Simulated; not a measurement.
## CeP, relaxation

Input:

```yaml
crystal:
  lattice:
    - [0.0, 2.92355, 2.92355]
    - [2.92355, 0.0, 2.92355]
    - [2.92355, 2.92355, 0.0]
  atoms:
    - { symbol: P, position: [0.5, 0.5, 0.5] }
    - { symbol: Ce, position: [0.0, 0.0, 0.0] }
kpoints:
  mp_grid: { grid: [7, 7, 7], shift: [0, 0, 0] }
magnetization:
  spin_polarized: false
scf:
  occupations: { method: fermi_dirac, width: 0.0895 }
  lower_state_search: "off"
hamiltonian:
  pseudopotentials: { kind: paw }
  xc: pbe
basis:
  ecutwfc: 420
  fft_grid_basis: typed
relax:
  max_steps: 40
  cell: { p_target: 0.0 }
  f_tol: 0.03
output:
  forces: true
  stress: true
  eigenvalues: true
  bader: true
  populations: true
  elf: true
  write_potential: true
  volumetric_format: npy
  dos:
    e_range: [-12, 8]
    de: 0.05
    projected: { site_lists: { Ce: [Ce], P: [P] } }
checkpoint:
  read: saved_state
```

Run with:

```bash
dft run input.yaml --threads 2 --pin off --max-ram 3584MiB --backend cpu --events-out ev --progress --plain --runs-dir out
```

Origin of the cell: a known structure type with other elements, at an estimated volume, so it need not be a known compound.

The saved state is a converged single point of the same cell.

Steps («new basis» is an SCF on plane waves selected anew at the same cell):

```
step  ΔF (meV/atom)  max force component (eV/Å)  P (GPa)  volume (Å³)  SCF iterations   step was
   1            0.0                       0.000    -1.67        49.98               6   accepted
   2            0.1                       0.000     1.86        47.76               6   rejected
   3           -3.0                       0.000    -0.07        48.90               8   accepted
   4           -3.0                       0.000     0.00        48.86               6   accepted
   5           -3.0                       0.000     0.00        48.86               6  new basis
```

Before:

Space group Fm-3m (No. 225); the run's cell has a = 4.135 Å, b = 4.135 Å, c = 4.135 Å, α = 60.00°, β = 60.00°, γ = 60.00°. Shortest distances: Ce–P 2.92 Å.

After:

Space group Fm-3m (No. 225); the run's cell has a = 4.104 Å, b = 4.104 Å, c = 4.104 Å, α = 60.00°, β = 60.00°, γ = 60.00°. Shortest distances: Ce–P 2.90 Å.

```xyz
2
Lattice="0.0000 2.9016 2.9016 2.9016 0.0000 2.9016 2.9016 2.9016 0.0000" Properties=species:S:1:pos:R:3 pbc="T T T"
P     2.9016    2.9016    2.9016
Ce    0.0000    0.0000    0.0000
```

```yaml
Free_energy_lowered_by: 3.0 meV/atom
Volume_change: -2.23 %
Final_pressure: 0.00 GPa
Relaxation_steps_listed: 5
```

Caveats: f shells without a U or exact exchange are poorly placed; no spin polarisation, so a magnetic state may lie lower; no spin-orbit coupling, though heavy elements are present; the relaxation held the start's symmetry, so the end may be a saddle point.

Time: 8 s on 2 threads of Arm Neoverse V1 (shared host), peak memory 0.34 GiB, from a saved density.
